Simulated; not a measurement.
The system is CoS.

```xyz
2
Lattice="3.1098 0.0000 0.0000 0.0000 3.1098 0.0000 0.0000 0.0000 3.1098" Properties=species:S:1:pos:R:3 pbc="T T T"
Co    0.0000    0.0000    0.0000
S     1.5549    1.5549    1.5549
```

Measurements of this composition are mostly on another form, of space group No. 194.

Base run:

```yaml
Program: an electronic-structure code
Functional: PBEsol
Potentials_or_basis: built-in PAW
Cutoff: 420 eV
Density_cutoff: 1680 eV
k_mesh: 6 × 6 × 6
Occupations: gaussian, width 0.05 eV
Spin: collinear spin, ferromagnetic start
Starting_moments: "[2.0, 0.0] μB"
Hubbard_terms: Co d U = 4 eV
```

Its results: band gap on the k mesh none (metal or under the smearing width); pressure -7.1 GPa; net moment 2.25 μB per cell; site moments Co +2.19; S +0.02 μB.

**Question.** The run is repeated on the same cell with these changes: functional from PBEsol to LDA; hubbard terms from Co d U = 4 eV to Co d U = 5 eV. What comes out?

**Answer.** Band gap on the k mesh none (metal or under the smearing width); pressure -9.8 GPa; net moment 2.20 μB per cell; site moments Co +2.14; S +0.02 μB.

Several settings changed at once, so the effect can't be laid on one alone.

Caveats: the magnetic or orbital state may not be the lowest; a cell with one magnetic atom can't hold antiferromagnetic order, which such compounds often take; the PAW data sets come from PBE, with cores solved anew for the run's functional, which leaves a small shift of forces and pressure.

Not every run made on this cell is shown here.

Wall times with 2 atoms in the input: LDA+U single point, 35 s; PBEsol+U single point, 50 s. They ran on 2 threads of Arm Neoverse V2. Launch command: `dft run input.yaml --threads 2 --pin off --max-ram 5632MiB --backend cpu --events-out ev --progress --plain --runs-dir out`. The times give a sense of scale, and aren't a controlled comparison. The hosts were shared, so the times are rough. The program was a development build.
